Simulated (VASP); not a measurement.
# MgSe (strained zincblende): one r²SCAN single-point calculation in two programs

```yaml
crystal:
  lattice:
    - [0.00000, 2.88434, 3.08793]
    - [2.88434, 0.00000, 3.08793]
    - [2.88434, 2.88434, 0.00000]
  atoms:
    - { symbol: Mg, position: [0.00000, 0.00000, 0.00000] }
    - { symbol: Se, position: [0.25000, 0.25000, 0.25000] }
```

The two codes use different PAW datasets and cutoffs. VASP's cell holds 8 valence electrons and the unnamed code's 26. The unnamed code's stress includes a Pulay correction; VASP's doesn't.

Cutoffs: 520 eV in VASP, 500 eV in the unnamed code. k meshes: 8×8×8 and 8×8×8.

|  | VASP | unnamed code |
| --- | --- | --- |
| gap between bands v and c | 3.33 eV | 3.34 eV |
| least direct gap | 3.33 eV | 3.34 eV |
| pressure | 0.9 GPa | 1.1 GPa |

Band v is the last that the valence electrons fill when counted band by band, and c is the next. Levels in eV from the top of v, the unnamed code:

```tsv
point	v−1	v	c	c+1
Γ	0.00	0.00	3.34	7.77
X	-0.99	-0.99	3.92	5.82
K	-2.09	-1.10	4.64	6.80
L	-0.65	-0.26	4.85	7.28
W	-1.99	-1.50	5.75	7.89
```

VASP:

```tsv
point	v−1	v	c	c+1
Γ	0.00	0.00	3.33	7.75
X	-0.99	-0.99	3.92	5.80
K	-2.10	-1.10	4.63	6.78
L	-0.65	-0.26	4.83	7.27
W	-1.99	-1.51	5.75	7.87
```

Run time: the r2SCAN single point behind this (2 atoms in its input) took 66 s on one MPI rank of Intel Xeon Platinum 8488C. Command: `mpirun -np 1 vasp_std`. The host was shared with other jobs, which can slow a run.
